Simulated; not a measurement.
**From the elastic tensor of CuCl to moduli and sound speeds**

All numbers below come from DFT PBE, scalar-relativistic, plane waves, PAW. Plane waves to 420 eV; Γ-centred k mesh 4×4×4; fixed occupations. No spin polarisation.

Space group Pm-3n (No. 223), cubic, a = 6.685 Å. Around Cu lie 4 Cl at 2.36 Å; Cl is surrounded by 4 Cu at 2.36 Å.

It was reached by relaxing an invented guess, and it needn't be the stable form of this composition.

Relaxed-ion constants (GPa, on the Cartesian axes of the calculation):
```
50.9 31.4 31.4  0.0  0.0  0.0
31.4 50.9 31.4  0.0  0.0  0.0
31.4 31.4 50.9  0.0  0.0  0.0
 0.0  0.0  0.0  4.5  0.0  0.0
 0.0  0.0  0.0  0.0  4.5  0.0
 0.0  0.0  0.0  0.0  0.0  4.5
```

Density 3.301 g/cm³; 12 atoms in 298.77 Å³.

With S = C⁻¹: B_V = (C11+C22+C33+2(C12+C13+C23))/9, G_V = (C11+C22+C33−C12−C13−C23+3(C44+C55+C66))/15, 1/B_R = S11+S22+S33+2(S12+S13+S23), 15/G_R = 4(S11+S22+S33−S12−S13−S23)+3(S44+S55+S66); Hill is their mean. Then v_l = √((B+4G/3)/ρ), v_t = √(G/ρ), v_m = [(2/v_t³+1/v_l³)/3]^(−1/3) and Θ = (ħ/k_B)·v_m·(6π²n/V)^(1/3) for n atoms in the volume V; E = 9BG/(3B+G), ν = (3B−2G)/(2(3B+G)) and A^U = 5G_V/G_R + B_V/B_R − 6.

- Bulk modulus, Voigt / Reuss / Hill: 37.9 / 37.9 / 37.9 GPa
- Shear modulus, Voigt / Reuss / Hill: 6.6 / 5.7 / 6.2 GPa
- Young's modulus: 18 GPa
- Poisson ratio: 0.423
- Pugh ratio B/G: 6.15 (over 1.75, the rule of thumb for ductile)
- Universal anisotropy index: 0.77
- Longitudinal and transverse sound speeds: 3736 and 1366 m/s
- Debye temperature from the mean sound speed: 158 K

The PBE elastic-constant run behind this (12 atoms in its input) took 4.8 min of wall time on 4 threads of Arm Neoverse V2, with a peak memory of 1.2 GiB. The command was `dft run input.yaml --threads 4 --pin off --max-ram 8192MiB --backend cpu --events-out ev --progress --plain --runs-dir out`. The host was shared, and the program was a development build.
